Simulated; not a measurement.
All numbers below come from an electronic-structure code, DFT PBE, scalar-relativistic, plane waves, PAW. All cells share a 420 eV cutoff and Γ-centred k meshes spaced about 0.3 Å⁻¹ or finer (0.25 for metals, 2π included). No spin polarisation in the final relaxations.

Each of these unrelaxed guesses is relaxed in cell and atoms within its symmetry. A guess keeps its type if space group and coordination stay and the shape of the cell changes little (axis ratios within about 15 %, angles within 6°); the volume may change.

1. B2P3

```
CELL_PARAMETERS angstrom
3.25000 0.00000 0.00000
-1.62500 2.81458 0.00000
0.00000 0.00000 15.30000
ATOMIC_POSITIONS crystal
B 0.33333 0.66667 0.16800
B 0.00000 0.00000 0.33900
B 0.66667 0.33333 0.83200
B 0.00000 0.00000 0.66100
P 0.33333 0.66667 0.03900
P 0.00000 0.00000 0.21000
P 0.66667 0.33333 0.38200
P 0.66667 0.33333 0.96100
P 0.00000 0.00000 0.79000
P 0.33333 0.66667 0.61800
```

2. B2As3

```
CELL_PARAMETERS angstrom
3.04010 -1.75820 0.00000
3.04010 1.75820 0.00000
-0.03637 0.00000 8.17432
ATOMIC_POSITIONS crystal
B 0.00038 0.00038 0.66725
B 0.00035 0.00035 0.27967
As 0.33261 0.33261 0.13869
As 0.66682 0.66682 0.82567
As 0.66883 0.66883 0.46373
```

Question: Which guesses survive the relaxation?

Answer: Guess 1 keeps its type.

```tsv
guess	kept	start group	end group	V start (Å³/atom)	V end	b/a and c/a, end over start	nearest neighbours start	nearest neighbours end
1	yes	P-3m1	P-3m1	14.0	12.7	1.00, 0.94	B 4, P 3/4	B 4, P 3/4
2	no	Cm	Cm	17.5	15.8	0.97, 1.00	As 3/6, B 6	As 2/3, B 4
```

Neighbours count within 15 % of an atom's shortest distance; end groups are read at 0.02 Å (0.05 Å in metals).

No dispersion correction is applied, so the spacing and binding between layers, chains or molecules are poorly described (B2P3 P-3m1). In B2As3 Cm an odd number of electrons in the primitive cell allows no gap without spin; a larger cell or a magnetic state could open one. A magnetic state wasn't ruled out in cells without spin, among them B2As3 Cm. Cells relaxed within their symmetry can be saddle points.

In counts of neighbours, a slash parts the counts of unlike sites.

Timing: 4 of the runs behind this (inputs of 5 to 10 atoms; 1 unconverged or failed) lasted 12 s to 2.6 min of wall time each, on one thread of Arm Neoverse V2 or Intel Xeon Platinum 8488C (Sapphire Rapids). Launch command: `dft run input.yaml --threads 1 --pin off --max-ram 2560MiB --backend cpu --events-out ev --progress --plain --runs-dir out`. The hosts were shared with other jobs. The program was a development build.
